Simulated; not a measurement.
# LuN: the cost of one run

Computed with an electronic-structure code (DFT PBEsol, with the methods named in each step, unless a step's input says otherwise).

## Step 1: The starting structure

The structure is cubic, space group Fm-3m (No. 225). The conventional cell has a = 4.724 Å, b = 4.724 Å, c = 4.724 Å, α = 90.00°, β = 90.00°, γ = 90.00°. Lu (site symmetry m-3m) is surrounded by 6 N at 2.36 Å. N (site symmetry m-3m) has 6 Lu at 2.36 Å as nearest neighbours.

Coordinates:

```xyz
2
Lattice="0.0000 2.3620 2.3620 2.3620 0.0000 2.3620 2.3620 2.3620 0.0000" Properties=species:S:1:pos:R:3 pbc="T T T"
Lu    0.0000    0.0000    0.0000
N     2.3620    2.3620    2.3620
```

Atoms are numbered in the order of the input: Lu1, N2.

## Step 2: The bond as given, LAPW

input.yaml reads:

```yaml
crystal:
  lattice:
    - [0.0, 2.3619761711, 2.3619761711]
    - [2.3619761711, 0.0, 2.3619761711]
    - [2.3619761711, 2.3619761711, 0.0]
  atoms:
    - { symbol: Lu, position: [0.0, 0.0, 0.0] }
    - { symbol: "N", position: [0.5, 0.5, 0.5] }
kpoints:
  mp_grid: { grid: [11, 11, 11] }
scf:
  occupations: { method: fermi_dirac, width: 0.05 }
hamiltonian:
  xc: pbesol
  pseudopotentials: { kind: all_electron, lapw: { basis_error: 0.001 } }
output:
  forces: true
  stress: true
  eigenvalues: true
  populations: true
```

The run is started by

```
$ dft run input.yaml --threads 1 --pin off --max-ram 2048MiB --backend cpu --events-out ev --progress --plain --runs-dir out
```

What time and memory should one allow on 1 thread of Arm Neoverse V1, shared host?

About 16 s, with a peak of 0.35 GiB.
